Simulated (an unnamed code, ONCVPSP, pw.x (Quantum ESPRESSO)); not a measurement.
# What a changed setting does to a pw.x run (bcc Ra)

Potential: optimised norm-conserving Vanderbilt (ONCV), ONCVPSP 4.0.1.1 (patched build), PBE; core [Xe] 4f14 5d10, reference 6s2 6p6 7s2; waves: 6s+7s: rc 3.00 bohr, ncon 4, nbas 9, qcut 5.2 1/bohr, 3 projectors, debl 2.3 Ha; 6p: rc 3.50 bohr, ncon 3, nbas 8, qcut 3.2 1/bohr, 2 projectors, debl 2.9 Ha; d scattering state at 0.04 Ha: rc 2.65 bohr, ncon 4, nbas 8, qcut 3.9 1/bohr, 1 projector; local part: polynomial inside 2.45 bohr (lpopt 5, dvloc0 4 Ha); core correction: polynomial model core, fcfact 0.3. In the d channel the program set the typed energies aside and used 0.050 Ha.

The reference run (k-mesh 9³, cutoffs 50/200 Ry, Fermi–Dirac 0.01 Ry, mixing_beta 0.4, conv_thr 1e-9, no spin) gives 0.42 GPa at 68.232 Å³/atom, where all-electron LAPW gives 0.34 GPa. This run, with its own iteration cap, changes mixing_beta to 0.7.

```
&control
  calculation='scf', prefix='x', pseudo_dir='./', outdir='./tmp', tstress=.true., disk_io='none'
/
&system
  ibrav=0, nat=1, ntyp=1, ecutwfc=50, ecutrho=200, nbnd=12,
  occupations='smearing', smearing='fd', degauss=0.01
/
&electrons
  conv_thr=1e-09, mixing_beta=0.7, electron_maxstep=60
/
ATOMIC_SPECIES
Ra 1.0 Ra.UPF
CELL_PARAMETERS angstrom
  -2.57420247 2.57420247 2.57420247
  2.57420247 -2.57420247 2.57420247
  2.57420247 2.57420247 -2.57420247
ATOMIC_POSITIONS crystal
Ra 0.0000 0.0000 0.0000
K_POINTS automatic
9 9 9 0 0 0
```

```bash
pw.x < Ra.scf.in > Ra.scf.out
```

How does the run end?

It converges in 7 iterations; the free energy moves by +0.0 meV/atom and the pressure by +0.00 GPa. The result is that of the reference run.

```
Message from routine setup:
     using ibrav=0 with symmetry is DISCOURAGED, use correct ibrav instead
     lattice parameter (alat)  =       8.4256  a.u.
     unit-cell volume          =     460.4524 (a.u.)^3
     number of electrons       =        10.00
     number of Kohn-Sham states=           12
     kinetic-energy cutoff     =      50.0000  Ry
     charge density cutoff     =     200.0000  Ry
     scf convergence threshold =      1.0E-09
     Exchange-correlation= PBE
     number of k points=    35  Fermi-Dirac smearing, width (Ry)=  0.0100
     iteration #  1     ecut=    50.00 Ry     beta= 0.70
     total energy              =     -62.32634836 Ry
     estimated scf accuracy    <       0.00150112 Ry
     iteration #  2     ecut=    50.00 Ry     beta= 0.70
     total energy              =     -62.32669775 Ry
     estimated scf accuracy    <       0.00009195 Ry
     iteration #  3     ecut=    50.00 Ry     beta= 0.70
     total energy              =     -62.32671226 Ry
     estimated scf accuracy    <       0.00000985 Ry
     iteration #  4     ecut=    50.00 Ry     beta= 0.70
     total energy              =     -62.32671326 Ry
     estimated scf accuracy    <       0.00000007 Ry
     iteration #  5     ecut=    50.00 Ry     beta= 0.70
     total energy              =     -62.32671326 Ry
     estimated scf accuracy    <       0.00000001 Ry
     iteration #  6     ecut=    50.00 Ry     beta= 0.70
     total energy              =     -62.32671326 Ry
     estimated scf accuracy    <          2.0E-09 Ry
     iteration #  7     ecut=    50.00 Ry     beta= 0.70
     the Fermi energy is     6.0960 ev
!    total energy              =     -62.32671326 Ry
     estimated scf accuracy    <          6.6E-11 Ry
     smearing contrib. (-TS)   =      -0.00510682 Ry
     The total energy is F=E-TS. E is the sum of the following terms:
     one-electron contribution =     -10.70994826 Ry
     hartree contribution      =       7.76508499 Ry
     xc contribution           =     -21.97099456 Ry
     ewald contribution        =     -37.40574861 Ry
     convergence has been achieved in   7 iterations
          total   stress  (Ry/bohr**3)                   (kbar)     P=        4.20
     Message from routine punch:
     Nothing written, as per user request (disk_io='none')
```

The run took about 14 s on one core of a shared host (Neoverse-V1, 64 threads, 503 GiB, load 44).

The version of Quantum ESPRESSO was 7.5.
